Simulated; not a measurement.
# ZnPt: a short molecular-dynamics run

Aim: set ZnPt (a slab, 8 atoms, not relaxed) in motion for 60 steps of 1 fs under a Nosé-Hoover thermostat at 300 K, and see how temperature, energy and positions respond.

Method: DFT r2SCAN, plane waves, PAW, scalar-relativistic, no spin polarisation.

### Step 1. The system as given

The cell holds 8 atoms (Pt4Zn4): a = 2.928 Å, b = 2.856 Å, c = 24.391 Å, α = 90.00°, β = 90.00°, γ = 90.49°.

Structure file:

```xyz
8
Lattice="2.9280 0.0000 0.0000 -0.0242 2.8556 0.0000 0.0000 0.0000 24.3913" Properties=species:S:1:pos:R:3 pbc="T T T"
Pt    0.0198    2.8399    2.7781
Pt    2.7916    2.5304    6.4548
Pt    2.9015    0.1352    9.8465
Pt    2.7340    2.4671   13.3192
Zn    1.2877    1.3623    0.8698
Zn    1.0438    1.4140    4.4600
Zn    1.3834    1.1427    8.2117
Zn    1.1520    1.2469   11.8179
```

### Step 2. Molecular dynamics

Contents of input.yaml:

```yaml
crystal:
  lattice:
    - [2.928023, 0.0, 0.0]
    - [-0.024215, 2.855639, 0.0]
    - [0.0, 0.0, 24.39127]
  atoms:
    - { symbol: Pt, position: [0.014992, 0.994471, 0.113898] }
    - { symbol: Pt, position: [0.960731, 0.886107, 0.264635] }
    - { symbol: Pt, position: [0.991319, 0.047351, 0.403689] }
    - { symbol: Pt, position: [0.940894, 0.863933, 0.546065] }
    - { symbol: Zn, position: [0.443736, 0.477052, 0.03566] }
    - { symbol: Zn, position: [0.360569, 0.495178, 0.182853] }
    - { symbol: Zn, position: [0.475785, 0.400148, 0.336667] }
    - { symbol: Zn, position: [0.397064, 0.436651, 0.484515] }
kpoints:
  mp_grid: { grid: [5, 5, 1] }
magnetization:
  spin_polarized: false
scf:
  occupations: { method: fermi_dirac, width: 0.1 }
hamiltonian:
  pseudopotentials: { kind: paw }
  xc: r2scan
basis:
  ecutwfc: 420
md:
  timestep: 1.0
  n_steps: 60
  ensemble: nvt_nose_hoover
  temperature: 300.0
  initial_velocities: maxwell_boltzmann
  seed: 874107
accuracy: medium
```

Command:

```
$ dft run input.yaml --threads 2 --pin off --max-ram 2560MiB --backend cpu --events-out ev --progress --plain --runs-dir out
```

What it wrote, cut to the lines that bear on the results:

```text
Warning: md: disabling space-group detection — thermal motion breaks the input geometry's symmetry, so no spatial operation reduces the k-mesh or symmetrises the density; time reversal is kept, so that k and −k are solved as one point where they differ and the mesh holds both, and exact [...]
Warning: basis.ecutwfc = 420 eV is below the records' recommended 500 eV, and the density's cutoff is lower with it unless basis.ecutrho_ratio is high enough to keep the records' density cutoff: compare with a run at a higher cutoff
Warning: RAYON_NUM_THREADS=2 ignored (pool sized by the plan → 2); use --threads N
[...]
Pseudopotentials: kind: paw
Pseudopotential: Pt, paw, valence charge 18, recommended cutoff 500 eV (meta_gga), Pt.paw
Pseudopotential: Zn, paw, valence charge 12, recommended cutoff 500 eV (meta_gga), Zn.paw
Functional definition: r2SCAN
[...]
Crystal: 8 atoms, lattice volume = 203.945 Å³
Basis set: ecut = 420 eV, 3961 PW (Γ), exchange–correlation on 80×80×720 points (64 copies of the dense FFT grid, shifted against one another)
Bands: 72, of which v1, the nominal top of the filled ones, is band 60 counted from 1 (59 counted from 0)
Symmetry: 1 space group operations
k-points: 13 of 25 (time reversal used)
[...]
SCF iter   1: F=—  HF=-63451.513318 eV  |F-HF|=—  |Δ(HF+E_count)|=         —  Δρ=1.76e-2  dr2=4.29e0  dr2_τ=7.88e-2  ethr=1.77e-3  ⟨swp⟩=8.2  Hψ=4238  notcnv=0  defer=24
[...]
md step     0: t =     0.00 fs  T =   300.0 K  F+E_penalty+E_count = -63451.35201697 eV  E_kin = 0.271446 eV  conserved = -63451.08057097 eV  (11 SCF iters)
[...]
md step     1: t =     1.00 fs  T =   302.1 K  F+E_penalty+E_count = -63451.35387978 eV  E_kin = 0.273311 eV  conserved = -63451.08056912 eV  (8 SCF iters)
[...]
md step     2: t =     2.00 fs  T =   306.3 K  F+E_penalty+E_count = -63451.35771799 eV  E_kin = 0.277149 eV  conserved = -63451.08056817 eV  (8 SCF iters)
```

### Step 3. The log goes on

Output, continued, cut to the lines that bear on the results:

```text
[... from here on, the SCF cycles and remarks between the steps are left out ...]
md step     3: t =     3.00 fs  T =   312.7 K  F+E_penalty+E_count = -63451.36354715 eV  E_kin = 0.282977 eV  conserved = -63451.08056816 eV  (8 SCF iters)
[...]
md step    17: t =    17.00 fs  T =   602.7 K  F+E_penalty+E_count = -63451.62848836 eV  E_kin = 0.545312 eV  conserved = -63451.08064928 eV  (3 SCF iters)
[...]
md step    31: t =    31.00 fs  T =   988.6 K  F+E_penalty+E_count = -63452.01406177 eV  E_kin = 0.894523 eV  conserved = -63451.08076070 eV  (3 SCF iters)
[...]
md step    45: t =    45.00 fs  T =  1048.1 K  F+E_penalty+E_count = -63452.19675058 eV  E_kin = 0.948337 eV  conserved = -63451.08079150 eV  (2 SCF iters)
[...]
md step    59: t =    59.00 fs  T =   776.8 K  F+E_penalty+E_count = -63452.13063015 eV  E_kin = 0.702846 eV  conserved = -63451.08074592 eV  (3 SCF iters)
[...]
SCF converged after 2 iterations
Free energy (F): -63452.121249 eV
[...]
E sigma→0 (E₀):  -63452.083151 eV
Entropy (-TS):   -0.076197 eV (-9.525 meV/atom)
Fermi energy:    7.946605 eV
[...]
--- Forces (eV/Å), atoms counted from 1 ---
  atom   1  Pt     0.44044774    -0.82960184     1.24742527
  atom   2  Pt     0.06611705     0.69624025    -0.38918164
  atom   3  Pt     0.31223126    -0.66100439    -0.76786389
  atom   4  Pt     0.43353626     0.05503575    -0.28611247
  atom   5  Zn    -0.55478120     0.86522879    -0.63567683
  atom   6  Zn     0.42711209    -0.43285728    -0.69919713
  atom   7  Zn    -0.46294194    -0.17749079     1.12910948
  atom   8  Zn    -0.66174403     0.48444803     0.40147620
[...]
--- MD trajectory: 60 steps, t = 0.0 → 60.0 fs ---
  final state: T = 753.8 K   F+E_penalty+E_count = -63452.12124935 eV   E_kin = 0.682059 eV
  conserved energy: peak-to-peak 2.241e-4 eV (2.802e-5 eV/atom) over 60.0 fs
```

It took 12 min on 2 threads of Intel Xeon Platinum 8259CL at 2.50GHz (Skylake/Cascade Lake), shared host; peak memory 1.1 GiB.

### Step 4. The trajectory

One step in 4; energies are changes from step 0; msd is the mean square displacement from the start, the centre of mass held:

```tsv
time (fs)	T (K)	potential energy change (meV/atom)	conserved energy change (meV/atom)	msd Zn (Å²)	msd Pt (Å²)
0.0	300	0.0	0.00	0.000	0.000
4.0	321	-2.4	0.00	0.000	0.000
8.0	377	-8.8	0.00	0.001	0.000
12.0	464	-18.6	0.00	0.002	0.000
16.0	573	-31.1	-0.01	0.005	0.000
20.0	694	-45.3	-0.01	0.008	0.001
24.0	815	-59.8	-0.02	0.013	0.001
28.0	923	-73.6	-0.02	0.020	0.002
32.0	1007	-85.5	-0.02	0.029	0.003
36.0	1059	-95.0	-0.03	0.039	0.003
40.0	1076	-101.6	-0.03	0.051	0.004
44.0	1058	-105.2	-0.03	0.065	0.006
48.0	1008	-105.9	-0.03	0.079	0.007
52.0	934	-104.2	-0.03	0.095	0.009
56.0	846	-100.7	-0.02	0.111	0.010
60.0	754	-96.2	-0.02	0.127	0.012
```

time (fs), T (K) and a bar:
```
      0.0        300 
      3.0        313 
      5.0        332 #
      8.0        377 ###
     10.0        417 #####
     13.0        489 #######
     16.0        573 ###########
     18.0        633 #############
     21.0        725 ################
     23.0        786 ###################
     26.0        871 ######################
     29.0        946 #########################
     31.0        989 ###########################
     34.0       1037 #############################
     37.0       1067 ##############################
     39.0       1076 ##############################
     42.0       1071 ##############################
     44.0       1058 #############################
     47.0       1023 ############################
     50.0        974 ##########################
     52.0        934 #########################
     55.0        869 ######################
     57.0        823 ####################
     60.0        754 ##################
```

### Step 5. Positions and forces

Positions (Å) and forces (eV/Å):

```xyz
8
Lattice="2.928 0.000 0.000 -0.024 2.856 0.000 0.000 0.000 24.391" Properties=species:S:1:pos:R:3:forces:R:3 pbc="T T T" time_fs=8.0 T=377 dE=-0.0700
Pt    0.013    2.842    2.785   -1.202   -0.067   -1.955
Pt    2.792    2.541    6.451   -0.115    0.175   -0.201
Pt    2.895    0.129    9.838   -0.334   -1.299    1.425
Pt    2.725    2.469   13.316   -0.442    0.813    0.734
Zn    1.312    1.340    0.903    0.126    0.083    1.018
Zn    1.035    1.422    4.461    1.328   -0.237    1.671
Zn    1.397    1.140    8.210   -0.018    1.165   -1.520
Zn    1.191    1.240   11.811    0.656   -0.633   -1.171
8
Lattice="2.928 0.000 0.000 -0.024 2.856 0.000 0.000 0.000 24.391" Properties=species:S:1:pos:R:3:forces:R:3 pbc="T T T" time_fs=15.0 T=544 dE=-0.2224
Pt    0.004    2.843    2.786   -1.126   -0.087   -1.785
Pt    2.792    2.550    6.448   -0.105    0.190   -0.203
Pt    2.888    0.121    9.834   -0.204   -1.217    1.311
Pt    2.716    2.472   13.316   -0.167    0.696    0.544
Zn    1.333    1.320    0.939    0.129    0.121    0.959
Zn    1.037    1.427    4.475    1.272   -0.274    1.510
Zn    1.409    1.146    8.196   -0.150    1.088   -1.322
Zn    1.229    1.230   11.796    0.351   -0.518   -1.013
8
Lattice="2.928 0.000 0.000 -0.024 2.856 0.000 0.000 0.000 24.391" Properties=species:S:1:pos:R:3:forces:R:3 pbc="T T T" time_fs=22.0 T=755 dE=-0.4205
Pt   -0.008    2.844    2.782   -0.972   -0.132   -1.450
Pt    2.792    2.560    6.444   -0.096    0.231   -0.223
Pt    2.881    0.110    9.833   -0.091   -1.087    1.054
Pt    2.706    2.478   13.316    0.080    0.566    0.353
Zn    1.356    1.302    0.982    0.128    0.175    0.869
Zn    1.049    1.429    4.500    1.150   -0.309    1.186
Zn    1.420    1.160    8.173   -0.272    0.928   -0.965
Zn    1.271    1.215   11.773    0.073   -0.372   -0.824
8
Lattice="2.928 0.000 0.000 -0.024 2.856 0.000 0.000 0.000 24.391" Properties=species:S:1:pos:R:3:forces:R:3 pbc="T T T" time_fs=30.0 T=968 dE=-0.6386
Pt   -0.024    2.845    2.774   -0.736   -0.220   -0.934
Pt    2.791    2.573    6.438   -0.083    0.309   -0.263
Pt    2.872    0.094    9.835    0.007   -0.924    0.654
Pt    2.695    2.485   13.318    0.287    0.420    0.161
Zn    1.383    1.283    1.039    0.106    0.265    0.709
Zn    1.072    1.430    4.538    0.976   -0.348    0.707
Zn    1.430    1.184    8.139   -0.377    0.683   -0.442
Zn    1.318    1.196   11.740   -0.179   -0.186   -0.592
8
Lattice="2.928 0.000 0.000 -0.024 2.856 0.000 0.000 0.000 24.391" Properties=species:S:1:pos:R:3:forces:R:3 pbc="T T T" time_fs=38.0 T=1072 dE=-0.7896
Pt   -0.042    2.845    2.763   -0.467   -0.349   -0.353
Pt    2.791    2.585    6.432   -0.062    0.416   -0.312
Pt    2.864    0.075    9.839    0.084   -0.788    0.218
Pt    2.686    2.494   13.321    0.405    0.289    0.004
Zn    1.410    1.267    1.101    0.039    0.391    0.465
Zn    1.103    1.427    4.582    0.807   -0.385    0.217
Zn    1.436    1.214    8.101   -0.444    0.416    0.104
Zn    1.362    1.175   11.703   -0.361    0.009   -0.343
8
Lattice="2.928 0.000 0.000 -0.024 2.856 0.000 0.000 0.000 24.391" Properties=species:S:1:pos:R:3:forces:R:3 pbc="T T T" time_fs=45.0 T=1048 dE=-0.8447
Pt   -0.059    2.845    2.753   -0.207   -0.493    0.173
Pt    2.790    2.597    6.426   -0.033    0.520   -0.354
Pt    2.857    0.058    9.844    0.150   -0.711   -0.147
Pt    2.679    2.502   13.323    0.448    0.193   -0.108
Zn    1.433    1.256    1.157   -0.081    0.533    0.171
Zn    1.136    1.422    4.621    0.677   -0.413   -0.158
Zn    1.438    1.243    8.070   -0.475    0.193    0.533
Zn    1.397    1.157   11.669   -0.478    0.177   -0.108
8
Lattice="2.928 0.000 0.000 -0.024 2.856 0.000 0.000 0.000 24.391" Properties=species:S:1:pos:R:3:forces:R:3 pbc="T T T" time_fs=52.0 T=934 dE=-0.8332
Pt   -0.075    2.843    2.744    0.082   -0.656    0.693
Pt    2.789    2.610    6.420    0.008    0.618   -0.385
Pt    2.851    0.039    9.847    0.223   -0.673   -0.470
Pt    2.673    2.511   13.324    0.453    0.117   -0.200
Zn    1.455    1.250    1.211   -0.270    0.694   -0.189
Zn    1.172    1.414    4.657    0.559   -0.431   -0.458
Zn    1.436    1.271    8.044   -0.483   -0.002    0.874
Zn    1.427    1.142   11.635   -0.572    0.334    0.135
8
Lattice="2.928 0.000 0.000 -0.024 2.856 0.000 0.000 0.000 24.391" Properties=species:S:1:pos:R:3:forces:R:3 pbc="T T T" time_fs=60.0 T=754 dE=-0.7692
Pt   -0.092    2.839    2.736    0.440   -0.830    1.247
Pt    2.788    2.625    6.412    0.066    0.696   -0.389
Pt    2.845    0.017    9.850    0.312   -0.661   -0.768
Pt    2.668    2.520   13.325    0.434    0.055   -0.286
Zn    1.476    1.249    1.268   -0.555    0.865   -0.636
Zn    1.216    1.402    4.692    0.427   -0.433   -0.699
Zn    1.430    1.302    8.024   -0.463   -0.177    1.129
Zn    1.455    1.128   11.600   -0.662    0.484    0.401
```

### Step 6. Outcome

| quantity | value |
| --- | --- |
| length | 60 steps of 1 fs |
| temperature, first and last step | 300 and 754 K |
| temperature, second half | mean 979 K, from 754 to 1076 K |
| potential energy, second half | -99 meV/atom from the start |
| largest change of the conserved energy | 0.03 meV/atom |
| mean square displacement, second half | Zn 0.071, Pt 0.007 Å² |

What this shows: Against a set 300 K the second half averages 979 K, going from 968 to 754 K over that half; the potential energy of that half lies 99 meV/atom under the start, so the atoms have moved to lower-lying arrangements, and the energy set free heats the cell. The conserved energy strays from its start by at most 0.03 meV/atom, under 0.1 % of the mean kinetic energy, so a step of 1 fs is short enough over this time. No atom gets farther than 0.45 Å from its start, with the drift of the whole removed, against a typical distance of 2.4 Å between sites at the start. Settings off the usual here: accuracy, hamiltonian.xc. A run of 60 fs with 8 atoms shows the motion but fixes no equilibrium value. The log warns that the cutoff is below the recommended one: the forces carry a basis error.
